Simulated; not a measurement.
CSiHH as a chair-type functionalised monolayer was relaxed with 5 functionals in a plane-wave code, cell and atoms free, the symmetry of the start kept (meshes: PBE 12×12×1, r2SCAN 12×12×1, PBEsol 12×12×1, LDA 12×12×1, HSE06 6×6×1). All values are calculated for a non-magnetic cell, which may be hypothetical.

The r2SCAN result:
```cif
data_structure
_symmetry_space_group_name_H-M 'P 1'
_symmetry_Int_Tables_number 1
_cell_length_a 3.1033
_cell_length_b 3.1033
_cell_length_c 29.8707
_cell_angle_alpha 90.000
_cell_angle_beta 90.000
_cell_angle_gamma 120.000
_cell_volume 249.13
loop_
_atom_site_label
_atom_site_type_symbol
_atom_site_fract_x
_atom_site_fract_y
_atom_site_fract_z
_atom_site_occupancy
C1 C 0.33333 0.66667 0.34459 1
Si1 Si 0.66667 0.33333 0.32549 1
H1 H 0.33333 0.66667 0.38144 1
H2 H 0.66667 0.33333 0.27572 1
```
Two periodic directions, a and b.

In-plane lattice: a = 3.103 Å, b = 3.103 Å, γ = 120.0°; thickness between the outer nuclei 3.16 Å. C is surrounded by 1 H at 1.10 Å and 3 Si at 1.88 Å; Si is surrounded by 1 H at 1.49 Å and 3 C at 1.88 Å; H is surrounded by 1 C at 1.10 Å; H is surrounded by 1 Si at 1.49 Å.

**Question.** What lattice does HSE06 give?

**Answer.** a = 3.102 Å; the area differs by -0.1 % from r2SCAN's. Around C lie 1 H at 1.10 Å and 3 Si at 1.88 Å; around Si lie 1 H at 1.49 Å and 3 C at 1.88 Å; around H lie 1 C at 1.10 Å (further sites aren't listed).

**Question.** What lattice does PBE give?

**Answer.** a = 3.124 Å; the area differs by +1.3 % from r2SCAN's. C has 1 H at 1.11 Å and 3 Si at 1.89 Å; Si has 1 H at 1.50 Å and 3 C at 1.89 Å; H has 1 C at 1.11 Å (further sites aren't listed).

**Question.** Held at the r2SCAN cell, what mean stress do LDA and PBE find, and does its sign point to their own minimum?

**Answer.** Yes. LDA -1.28 N/m, and its relaxed area is -1.5 % from r2SCAN's; PBE +1.14 N/m, and its relaxed area is +1.3 % from r2SCAN's. Compression counts positive, so a positive stress asks for a larger cell.

Wall times with 4 atoms in the input: LDA single point, 1.5 s; PBE band structure, 2.1 s; PBEsol relaxation, 3.5 s; LDA relaxation, 4.6 s; PBE relaxation, 8.2 s; r2SCAN relaxation, 12 s; HSE06 relaxation, 29 s. They ran on 4 threads of Intel Xeon 6975P-C (Granite Rapids). Launch command: `dft run input.yaml --threads 4 --pin off --max-ram 5529MiB --backend cpu --events-out ev --progress --plain --runs-dir out`. Each time covers all that its run computed. The hosts were shared, and the program was a development build.
